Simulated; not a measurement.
Charge transition levels of a Ga vacancy next to H started in the widest void in wurtzite GaN

Supercell of 96 atoms (a = 9.548 Å, b = 11.025 Å, c = 10.371 Å, α = 90.00°, β = 90.00°, γ = 90.00°), the single k point (¼, ¼, ¼) without its symmetry partners, the program with PAW and plane waves, without spin–orbit coupling. Each charge state was relaxed with PBEsol; other functionals are single points on PBEsol atoms; where several starts ran, each row takes the lowest. The valence top and gap of the host come from its small cell on a dense mesh, with the band extrema sought between the mesh points, lined up by the mean potential. Energies hold the monopole and alignment terms (assumed dielectric constant 9.5) and put the Fermi level at the host's valence top.

PBEsol (host gap 1.87 eV):

```csv
charge,energy less that of q = 0 (eV),moment (μB),nearest atoms to the placed atom or the middle of the vacant sites (Å)
0,0.000,2.0,"N 1.04, Ga 2.47, Ga 2.48, Ga 2.48"
−1,0.607,1.0,"N 1.04, Ga 2.47, Ga 2.47, Ga 2.48"
−2,1.751,0 (no spin),"N 1.05, Ga 2.47, Ga 2.48, Ga 2.48"
```

(1) Where do the PBEsol transition levels lie? A level (q/q′) is [E(q′) − E(q)]/(q − q′).

HSE06 (host gap 3.19 eV):

| charge | energy less that of q = 0 (eV) | moment (μB) | nearest atoms to the placed atom or the middle of the vacant sites (Å) |
| --- | --- | --- | --- |
| 0 | 0.000 | 2.0 | N 1.04, Ga 2.47, Ga 2.48, Ga 2.48 |
| −2 | 2.999 | 0 (no spin) | N 1.05, Ga 2.47, Ga 2.48, Ga 2.48 |

(2) Where do the HSE06 transition levels lie? A level (q/q′) is [E(q′) − E(q)]/(q − q′).

Semilocal functionals tend to spread a hole or an electron that a hybrid traps, and a hybrid on PBEsol atoms lacks the distortion that traps it.

Each state relaxed from few starts and may have missed a lower structure; the structure can change with the charge, also beyond the atoms listed.

The alignment term reaches 0.37 eV here, and the levels are uncertain by a good part of that.

Answers

(1) Among the charges computed, from the valence top: (0/−1) at 0.61 eV; (−1/−2) at 1.14 eV.

(2) Among the charges computed, from the valence top: (0/−2) at 1.50 eV, across charges that are missing here (it is a level only if those are never the lowest).

The hydrogen has left its starting void to form an ordinary N–H bond, and the three nearly equal Ga distances suggest that this bond points into the vacancy. A bare Ga vacancy is a triple acceptor; hydrogen supplies one electron and saturates one N dangling bond, leaving a double acceptor. The N–H length hardly changes with charge, so the added electrons probably fill N 2p states on the other N atoms around the vacancy rather than N–H antibonding states. The moments of 2.0 and 1.0 μB fit two parallel holes and then one.

In PBEsol both acceptor levels are deep, and the singly negative state is lowest between them, as expected when repulsion makes the second electron harder to add. HSE06 also places the two-electron transition near mid-gap. Among the computed charges, −2 is thus favoured in n-type material, where the complex would compensate donors. How strongly the vacancy binds hydrogen is not shown, since no energies of the separated defects are given.

Wall times, where recorded: PBEsol single point (4 runs, 2 to 96 atoms), 1.5 to 21 s each on 2 to 8 threads, plus one NVIDIA GB300 GPU for 2 of the runs; PBEsol relaxation (96 atoms), 17 s on one NVIDIA GB200 GPU, with 8 threads; HSE06 single point (5 runs, 2 to 96 atoms), 2.8 s to 13 min each on 2 to 8 threads, plus one NVIDIA GB200 or GB300 GPU for 3 of the runs. They ran on 2 to 8 threads of Arm Neoverse V2 (where recorded), plus one NVIDIA GB200 or GB300 GPU for 6 of the runs. The times give a sense of scale, and aren't a controlled comparison. Some machines were shared, and the program was a development build.
